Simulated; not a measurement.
Relaxed sheet of Sc₂CO₂ (a trial structure of the M2XT2 fcc type):

```yaml
crystal:
  lattice:
    - [3.20769, 0.00000, 0.00000]
    - [-1.60385, 2.77794, 0.00000]
    - [0.00000, 0.00000, 34.00000]
  periodic: [true, true, false]
  atoms:
    - { symbol: Sc, position: [0.33333, 0.66667, 0.54943] }
    - { symbol: Sc, position: [0.66667, 0.33333, 0.45057] }
    - { symbol: C, position: [0.00000, 0.00000, 0.50000] }
    - { symbol: O, position: [0.66667, 0.33333, 0.57177] }
    - { symbol: O, position: [0.33333, 0.66667, 0.42823] }
```

The calculation used DFT PBE+D3(BJ), scalar-relativistic, plane waves, PAW. Settings: cutoff 420 eV, Γ-centred mesh 12×12×1 on the computed 5-atom cell, Gaussian smearing of 0.10 eV; no spin polarisation. No periodic images along c.

Atoms relax at each strain; stress is positive in compression. Unstrained: gap none (metal or semimetal), thickness 4.881 Å.

Under biaxial strain:

| strain (%) | ΔE (meV/cell) | σxx (N/m) | σyy (N/m) | gap | thickness (Å) |
| --- | --- | --- | --- | --- | --- |
| -4 | 215.7 | 10.02 | 10.02 | none (metal or semimetal) | 5.183 |
| -2 | 54.0 | 5.07 | 5.07 | none (metal or semimetal) | 4.997 |
| +2 | 50.2 | -4.33 | -4.33 | none (metal or semimetal) | 4.753 |
| +4 | ? | ? | ? | ? | ? |
| +7 | 529.9 | -11.80 | -11.80 | none (metal or semimetal) | 4.380 |

Q: Fill in the missing row.

A: ΔE (meV/cell): 190.4, σxx (N/m): -7.56, σyy (N/m): -7.56, gap: none (metal or semimetal), thickness (Å): 4.590.

Wall times with 5 atoms in the input, where recorded: PBE+D3(BJ) relaxation (5 runs), 40 to 50 s each; PBE+D3(BJ) cell relaxation, 56 s. They ran on one thread (processor not recorded). The times give a sense of scale, and aren't a controlled comparison. The program was a development build.
